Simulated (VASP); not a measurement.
## TlH: single point with PBE

Crystal: TlH.

```xyz
4
Lattice="4.1871 0.0000 0.0000 -2.0936 3.6262 0.0000 0.0000 0.0000 5.6171" Properties=species:S:1:pos:R:3 pbc="T T T"
Tl    0.0000    2.4174    1.4043
Tl    2.0936    1.2087    4.2128
H     2.0936    1.2087    1.4043
H     0.0000    2.4174    4.2128
```

The cell was built by a generator and needn't be a form met in nature.

```yaml
Program: VASP 6.6.1
Task: single point
Functional: PBE
Potentials_or_basis: VASP PAW PBE potentials, release 64 (Tl_d, H)
Cutoff: 520 eV
k_mesh: 12 × 12 × 6
Occupations: fermi-dirac, width 0.02 eV
Spin: no spin polarisation
```

- Pressure: -0.1 GPa
- Band gap on the k mesh: none (metal or under the smearing width)

Levels at points of the mesh, in eV from the Fermi level:
| k point | band 11 | band 12 | band 13 | band 14 | band 15 | band 16 | band 17 | band 18 |
| --- | --- | --- | --- | --- | --- | --- | --- | --- |
| (0.00, 0.00, 0.00) | -9.00 | -5.20 | -1.34 | 0.25 | 2.15 | 3.86 | 3.86 | 5.91 |
| (0.50, 0.00, 0.00) | -6.77 | -5.17 | -3.10 | -1.59 | 1.06 | 1.69 | 2.38 | 3.01 |
| (0.00, 0.00, 0.50) | -7.76 | -7.76 | 0.95 | 0.95 | 3.59 | 3.59 | 4.87 | 4.87 |
| (0.50, 0.00, 0.50) | -5.69 | -5.69 | -3.66 | -3.66 | 3.11 | 3.11 | 3.26 | 3.26 |

Run time: 55 s on 1 thread of Intel(R) Xeon(R) Platinum 8488C (Sapphire Rapids) (shared host), peak memory 0.27 GiB.

The run has no spin-orbit coupling, so splittings on Tl are missing.
